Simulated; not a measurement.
The Ba–V system

Level of theory: DFT PBE, scalar-relativistic, plane waves, PAW. Settings: cutoff 420 eV, Γ-centred meshes spaced at most about 0.3 Å⁻¹, and about 0.25 Å⁻¹ or finer for metals (2π included), Gaussian smearing. Spin is collinear in cells that carry moments; the others ran without spin or lost their moments.

Energies over the elements count from the elements' standard structures at the same level, with no fitted energy shifts.

These are static total energies at zero pressure. Another magnetic order may lie lower.

Database cells and invented structures were relaxed alike (other known phases may be missing); the table has the lowest at each composition. The lowest database cell of Ba (-0.001) lies slightly below the reference, and the hull starts from that value.

| phase | lowest structure | reached from | V (Å³/atom) | ΔE_f (eV/atom) | above hull (eV/atom) | gap on mesh (eV) | sum of site moments (μB/atom) |
| --- | --- | --- | --- | --- | --- | --- | --- |
| Ba3V | Pm-3m (No. 221) | Cu3Au (L1_2) type (Pm-3m) | 46.1 | 0.652 | 0.653 | 0.00 | 0.99 |
| Ba2V | Fm-3m (No. 225) | BaCl2 type (Fm-3m) | 47.1 | 0.808 | 0.809 | 0.00 | 1.36 |
| BaV2 | Fd-3m (No. 227) | cubic Laves (C15) type (Fd-3m) | 20.9 | 1.086 | 1.086 | 0.00 | - |
| BaV3 | Fm-3m (No. 225) | BiF3 (D0_3) type (Fm-3m) | 19.3 | 1.138 | 1.138 | 0.00 | 0.58 |

No compound lies below the elements; the nearest is Ba3V at 0.652 eV/atom.

Ba3V in this cell would release 0.65 eV/atom by parting into 75.0 % Ba + 25.0 % V (shares of atoms). Ba2V in this cell would release 0.81 eV/atom by parting into 66.7 % Ba + 33.3 % V (shares of atoms). BaV2 in this cell would release 1.09 eV/atom by parting into 33.3 % Ba + 66.7 % V (shares of atoms). Some structure types and database cells were kept out of the candidates from the start, so a known form may be missing.
